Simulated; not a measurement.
# Orderings of Sn₂Ge on the diamond lattice

Method: DFT PBE, scalar-relativistic, plane waves, PAW. All cells share a 420 eV cutoff and Γ-centred k meshes spaced about 0.3 Å⁻¹ or finer (0.25 for metals, 2π included). No spin polarisation.

These are static total energies at zero pressure. Each row is a relaxed arrangement of Sn and Ge on shared sites of the diamond type. The column n gives the unlike atoms among the 4 nearest shared sites, averaged over those sites; energies count from the lowest row.

| row | space group | source | atoms | n (of 4) | V (Å³/atom) | gap on mesh (eV) | ΔE (meV/atom) |
| --- | --- | --- | --- | --- | --- | --- | --- |
| 1 | P-3m1 (No. 164) | invented | 6 | 0.67 | 32.58 | 0 | ? |
| 2 | P-3m1 (No. 164) | invented | 6 | 2.00 | 32.29 | 0 | 0.0 |
| 3 | I4_1/amd (No. 141) | invented | 6 | 2.67 | 32.30 | 0 | 3.8 |

The cell of row 1:

```
Sn Ge
1.0
     4.51108    0.00000    0.00000
    -2.25554    3.90671    0.00000
     0.00000    0.00000   11.09077
Sn Ge
4 2
Direct
  0.00000 0.00000 0.87117
  0.33333 0.66667 0.77332
  0.00000 0.00000 0.12883
  0.66667 0.33333 0.22668
  0.33333 0.66667 0.53000
  0.66667 0.33333 0.47000
```

**Question.** Estimate the missing energy, and say where the row ranks.

**Answer.** 51.2 meV/atom, above row 3, the highest. It has the fewest unlike neighbours and lies highest, so they lower the energy here. Row 1: Around Sn on its first site lie 4 Sn at 2.82–2.86 Å; Sn on its second site has 1 Ge at 2.70 Å and 3 Sn at 2.82 Å; around Ge lie 3 Ge at 2.69 Å and 1 Sn at 2.70 Å.

The zero gap of P-3m1 at 32.6 Å³/atom, P-3m1 at 32.3 Å³/atom, I4_1/amd may come from the functional, which often closes small gaps. Only small cells were tried; in real samples the shared sites are often disordered. Some types were kept out of the candidates beforehand, so the set may lack a known form.

Wall times, where recorded: PBE cell relaxation (12 runs, 3 to 6 atoms), 19 s to 5.4 min each on one thread; PBE phonon run, 14 min on 3 threads. They ran on Intel Xeon at 2.7 GHz. Launch command of the longest: `dft run input.yaml --threads 3 --pin off --max-ram 7680MiB --backend cpu --events-out ev --progress --plain --runs-dir out`. The times give a sense of scale, and aren't a controlled comparison. The hosts were shared, and the program was a development build.
